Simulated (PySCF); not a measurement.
Runs of PySCF 2.14.0 on FSiH3. The cell holds a molecule in a box, 5 atoms: a = 12.000 Å, b = 12.000 Å, c = 12.000 Å, α = 90.00°, β = 90.00°, γ = 90.00°. 

```csv
task,level,three-body dispersion term,conv_tol,exxdiv,grid for exchange and correlation,frozen core bands,gap on the mesh (eV)
atomic charges,r2SCANh+D4,yes,1e-07 Ha,ewald,"Becke, atom-centred",-,(a)
MP2 correlation energy,HF,-,1e-08 Ha,ewald,-,6,17.04
atomic charges,MN15-L,-,1e-07 Ha,-,"Becke, atom-centred",-,8.57
CCSD(T) correlation energy,HF,-,1e-08 Ha,ewald,-,6,17.04
atomic charges,B3PW91+D3,no,1e-07 Ha,ewald,"Becke, atom-centred",-,9.63
atomic charges,BLYP+D3(BJ),no,1e-07 Ha,-,"Becke, atom-centred",-,7.57
```

Alike in all rows: potentials or basis cc-pvdz (all-electron); no spin polarisation; cell as given; k mesh 1 × 1 × 1; smearing fixed.

Question: Estimate the missing entries.

Answer: (a) 9.28.

Caveats: this is a molecule in a periodic box at the Γ point, so its band gap is the HOMO-LUMO gap; the basis of atomic orbitals isn't converged, which shifts pressures, moduli and gaps; the basis is small and the box finite, so much correlation energy is missing and levels can be off by tenths of an eV (some runs).

Timing: 6 timed runs behind this (inputs of 5 atoms) needed 5.7 to 12 s of wall time each (median 8.8 s), on 2 threads of Arm Neoverse V2. The hosts were shared, so the times are rough.
